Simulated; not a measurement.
Method: DFT PBE, scalar-relativistic, plane waves, PAW. Settings: cutoff 420 eV, Γ-centred meshes spaced at most about 0.3 Å⁻¹, and about 0.25 Å⁻¹ or finer for metals (2π included), Gaussian smearing. No spin polarisation in the final relaxations.

Temperature and zero-point effects are left out. All come from trial cells, and lower structures may exist.

**Question.** Order these relaxed structures of TaAl₅N₆ by energy, lowest first, with the energy over the lowest of them.
A.

```
CELL_PARAMETERS angstrom
2.94040 0.00000 0.00000
0.00000 2.94040 0.00000
0.00000 0.00000 12.53096
ATOMIC_POSITIONS crystal
Ta 0.50000 0.50000 0.50000
Al 0.00000 0.00000 0.67884
Al 0.50000 0.50000 0.84030
Al 0.00000 0.00000 0.00000
Al 0.50000 0.50000 0.15970
Al 0.00000 0.00000 0.32116
N 0.00000 0.00000 0.83994
N 0.50000 0.50000 0.00000
N 0.00000 0.00000 0.16006
N 0.50000 0.50000 0.31931
N 0.00000 0.00000 0.50000
N 0.50000 0.50000 0.68069
```

B.

```
CELL_PARAMETERS angstrom
2.86728 0.00000 0.00000
-1.43364 2.48314 0.00000
0.00000 0.00000 15.83853
ATOMIC_POSITIONS crystal
Ta 0.33333 0.66667 0.50000
Al 0.33333 0.66667 0.67370
Al 0.33333 0.66667 0.83695
Al 0.33333 0.66667 0.00000
Al 0.33333 0.66667 0.16305
Al 0.33333 0.66667 0.32630
N 0.00000 0.00000 0.59193
N 0.00000 0.00000 0.75413
N 0.00000 0.00000 0.91804
N 0.00000 0.00000 0.08196
N 0.00000 0.00000 0.24587
N 0.00000 0.00000 0.40807
```

C.

```
CELL_PARAMETERS angstrom
2.87097 0.00000 0.00000
-1.43549 2.48633 0.00000
0.00000 0.00000 15.16391
ATOMIC_POSITIONS crystal
Ta 0.00000 0.00000 0.50000
Al 0.00000 0.00000 0.83891
Al 0.00000 0.00000 0.16109
Al 0.00000 0.00000 0.00000
Al 0.00000 0.00000 0.32230
Al 0.00000 0.00000 0.67770
N 0.33333 0.66667 0.91948
N 0.33333 0.66667 0.24149
N 0.33333 0.66667 0.60058
N 0.66667 0.33333 0.08052
N 0.66667 0.33333 0.39942
N 0.66667 0.33333 0.75851
```

D.

```
CELL_PARAMETERS angstrom
5.25072 0.00000 0.00000
-2.62536 4.54725 0.00000
0.00000 0.00000 5.44654
ATOMIC_POSITIONS crystal
Ta 0.66667 0.33333 0.50000
Al 0.00000 0.00000 0.75356
Al 0.00000 0.00000 0.24644
Al 0.33333 0.66667 0.00000
Al 0.33333 0.66667 0.50000
Al 0.66667 0.33333 0.00000
N 0.49729 0.99458 0.75380
N 0.49729 0.99458 0.24620
N 0.49729 0.50271 0.75380
N 0.49729 0.50271 0.24620
N 0.00542 0.50271 0.75380
N 0.00542 0.50271 0.24620
```

**Answer.** A (0 meV/atom), C (26 meV/atom), B (374 meV/atom), D (702 meV/atom). Forms: A Ta and Al ordered on rock salt sites, P4/mmm; C P-3m1; B Ta and Al ordered on tungsten carbide sites, P-6m2; D P-6m2. Counting N atoms around Al and Ta (those within 1.25 times the shortest such distance or 1.15 times the sum of covalent radii; the shortest distance is added where it is long for a bond; a slash parts the counts of unlike sites): A has Ta 6, Al 6; C has Ta 6, Al 6; B has Ta 6, Al 6; D has Ta 6, Al 6/6 from 2.6 Å.

These runs have no spin–orbit coupling, which can matter for Ta. Cells relaxed within their symmetry can be saddle points. Some candidate types were left out of the draw beforehand, so a known form may be missing.

Time and hardware: 4 of the runs behind this (PBE cell relaxation; inputs of 12 atoms) needed 89 s to 5.1 min of wall time each, on one thread of Arm Neoverse V2. Launch command: `dft run input.yaml --threads 1 --pin off --max-ram 2560MiB --backend cpu --events-out ev --progress --plain --runs-dir out`. The hosts were shared, and the program was a development build.
